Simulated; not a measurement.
The elements of this relaxed trial crystal are hidden behind letters.

```
lattice vectors (Å)
   8.2588    0.0000    0.0000
  -4.1294    7.1523    0.0000
   0.0000    0.0000    4.8029
fractional positions
X 0.5000 0.0000 0.5000
X 0.0000 0.5000 0.5000
X 0.5000 0.5000 0.5000
Z 0.0000 0.0000 0.0000
Z 0.0000 0.0000 0.5000
```

Computed with DFT PBE, scalar-relativistic, plane waves, PAW. Cutoff 420 eV, Γ-centred 6×6×6 mesh (5-atom cell), Gaussian smearing of 0.10 eV, no spin polarisation.

- Space group: P6/mmm (No. 191)
- Conventional cell: a = 8.259 Å, c = 4.803 Å
- Volume per atom: 56.74 Å³
- Density: 2.27 g/cm³
- Energy over the elements: +0.21 eV/atom
- Gap on the 6×6×6 mesh of the 5-atom cell: 0 eV (a metal)

Energies are uncorrected and count from the elements' standard states at the same level.

Question: X is an s-block element of period 5 and Z is a d-block element of period 4. Which elements are they?

Answer: X = Rb, Z = Zn, so the formula is Rb3Zn2. Density times volume gives a mean mass of 2.27 × 56.74/1.6605 = 77.6 u per atom, and this set has 77.4 u. Among the elements that the hints allow, only these give it. Rb is surrounded by 2 Zn at 4.13 Å, 4 Rb at 4.13 Å, 4 Zn at 4.78 Å and 2 Rb at 4.80 Å; around Zn on its first site lie 2 Zn at 2.40 Å and 12 Rb at 4.78 Å; around Zn on its second site lie 2 Zn at 2.40 Å and 6 Rb at 4.13 Å.

A structure relaxed within its symmetry needn't be a true minimum. Another cell of the same search, in R-3c, lies 68 meV/atom lower, so this cell isn't the stable form at this level.

Run times: 4 of the runs behind this (PBE cell relaxation; inputs of 5 to 10 atoms) needed 64 s to 9 min of wall time each, on one thread of Arm Neoverse V1. Launch command: `dft run input.yaml --threads 1 --pin off --max-ram 2560MiB --backend cpu --events-out ev --progress --plain --runs-dir out`. The hosts were shared with other jobs. The program was a development build.
